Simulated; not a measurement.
# ThCr2Si2-type YIr₂Si₂

Level of theory: DFT, PBE, scalar-relativistic, no spin polarisation; plane waves to 420 eV with PAW datasets, 10×10×10 k-mesh, Gaussian smearing of 0.05 eV; PAW files: the program's generated set soft_2.

```xyz
5
Lattice="-2.0404 2.0404 4.9875 2.0404 -2.0404 4.9875 2.0404 2.0404 -4.9875" Properties=species:S:1:pos:R:3 pbc="T T T"
Y     0.0000    0.0000    0.0000
Ir    0.0000    2.0404    2.4937
Ir    2.0404    0.0000    2.4937
Si    0.0000    0.0000    3.7745
Si    0.0000    0.0000    6.2004
```

The compound is reported in the structure type of the start.

The cell is relaxed to zero pressure at this level.

The cell has space group I4/mmm (read at 0.01 Å). In it the stress is 0.03, 0.03, 0.01, 0.00, 0.00, 0.00 GPa and the largest force component 0.002 eV/Å. Each change below starts from this cell, without further relaxation. Stress is in GPa, positive in compression, in the order xx, yy, zz, yz, xz, xy; energies are counted from the cell above and are free energies with the smearing's entropy, which match forces and stress in a metal.

Problem. What happens when atom 5 (Si) is moved by 0.02 Å along y?

Solution. The energy changes by 2.2 meV per cell, and the force on it along the shift is -0.225 eV/Å (−F/u = 11.25 eV/Å²). Stress: 0.03, 0.05, 0.02, 0.30, 0.00, 0.00.
```tsv
atom	Fx (eV/Å)	Fy	Fz
Y1	0.000	0.043	-0.001
Ir2	0.000	0.008	-0.001
Ir3	0.000	0.165	0.005
Si4	0.000	0.009	-0.002
Si5	0.000	-0.225	-0.002
```
In a harmonic crystal the energy would rise by −½F·u = ½ × 11.25 × 0.02² eV = 2.3 meV, which matches.

Problem. One atom was moved along a Cartesian axis, and these forces appeared. Which atom, and about how far?
```tsv
atom	Fx (eV/Å)	Fy	Fz
Y1	0.000	0.000	0.111
Ir2	0.000	0.000	0.320
Ir3	0.000	0.000	0.320
Si4	0.000	0.000	-1.335
Si5	0.000	0.000	0.584
```

Solution. Atom 4 (Si) is moved by 0.08 Å along z; the energy changes by 53.5 meV per cell.

Problem. What stress follows from an engineering strain of 3 % in xz, atoms carried along?

Solution. 0.38, 0.04, 0.18, 0.00, -3.61, 0.00 GPa; the energy changes by 28.0 meV per cell.
```tsv
atom	Fx (eV/Å)	Fy	Fz
Y1	0.000	0.000	0.000
Ir2	-0.259	0.000	0.022
Ir3	0.259	0.000	-0.022
Si4	-0.235	0.000	0.020
Si5	0.235	0.000	-0.020
```
The change of the stress over the strain gives a clamped-atom stiffness of about 120 GPa for this component.
In a harmonic crystal the energy would rise by V(½Cε² − σ₀ε), with σ₀ the stress of the unstrained cell, = 28.0 meV, which matches.

Problem. What stress follows from an engineering strain of 3 % in zz, atoms carried along?

Solution. -3.10, -3.10, -8.31, 0.00, 0.00, 0.00 GPa; the energy changes by 67.1 meV per cell.
| atom | Fx (eV/Å) | Fy | Fz |
| --- | --- | --- | --- |
| Y1 | 0.000 | 0.000 | 0.000 |
| Ir2 | 0.000 | 0.000 | 0.000 |
| Ir3 | 0.000 | 0.000 | 0.000 |
| Si4 | 0.000 | 0.000 | -0.288 |
| Si5 | 0.000 | 0.000 | 0.288 |
The change of the stress over the strain gives a clamped-atom stiffness of about 277 GPa for this component, a secant value that lies under the elastic constant in tension and over it in compression, by several per cent for each per cent of strain.
In a harmonic crystal the energy would rise by V(½Cε² − σ₀ε), with σ₀ the stress of the unstrained cell, = 64.5 meV, close to the run's value; the rest has the sign of the anharmonic part, which a secant stiffness overstates.

Problem. All atoms and the cell are disturbed at random:
```
CELL_PARAMETERS angstrom
-2.05962 1.97449 4.98376
2.10118 -2.00345 5.01261
2.08343 2.02725 -4.99561
ATOMIC_POSITIONS crystal
Y 0.00189 0.99246 0.98600
Ir 0.74672 0.25332 0.50152
Ir 0.25944 0.75410 0.51193
Si 0.37274 0.37693 0.00041
Si 0.61920 0.62318 0.00014
```
Give the energy change, the stress and the forces.

Solution. 97.8 meV per cell; stress -4.60, 3.66, -0.11, -0.11, -1.02, -1.60 GPa.
| atom | Fx (eV/Å) | Fy | Fz |
| --- | --- | --- | --- |
| Y1 | 0.256 | -0.003 | -0.348 |
| Ir2 | -0.168 | 0.377 | -0.200 |
| Ir3 | 0.073 | -0.773 | 0.022 |
| Si4 | -0.133 | 0.058 | 0.620 |
| Si5 | -0.029 | 0.341 | -0.094 |

Problem. All atoms and the cell are disturbed at random:
```xyz
5
Lattice="-2.0941 2.0377 4.9862 1.9841 -1.9996 4.9256 2.0893 1.9949 -4.9706" Properties=species:S:1:pos:R:3 pbc="T T T"
Y    -0.0815    0.0908    0.2511
Ir   -0.1372    2.0093    2.3269
Ir    2.0966   -0.0721    2.3539
Si   -0.0213    0.1010    3.7825
Si    0.0128   -0.0579    6.1385
```
Give the energy change, the stress and the forces.

Solution. 1338.4 meV per cell; stress 13.43, 11.69, 11.85, -0.23, 7.35, -0.75 GPa.
```tsv
atom	Fx (eV/Å)	Fy	Fz
Y1	0.885	-0.704	-2.752
Ir2	5.122	0.131	3.110
Ir3	-2.695	0.571	1.860
Si4	0.283	-0.712	-0.779
Si5	-3.596	0.714	-1.439
```

Spin–orbit coupling, which matters for such heavy elements, is left out. The cell is a metal with an odd number of electrons, and spin polarisation wasn't tried.

Cost: 7 timed runs behind this (PBE single point; inputs of 5 atoms) took 3.7 to 32 s of wall time each (median 26 s), on 4 threads of Arm Neoverse V2. Launch command: `dft run input.yaml --threads 4 --pin off --max-ram 7168MiB --backend cpu --events-out ev --progress --plain --runs-dir out`. The hosts were shared with other jobs. The program was a development build.
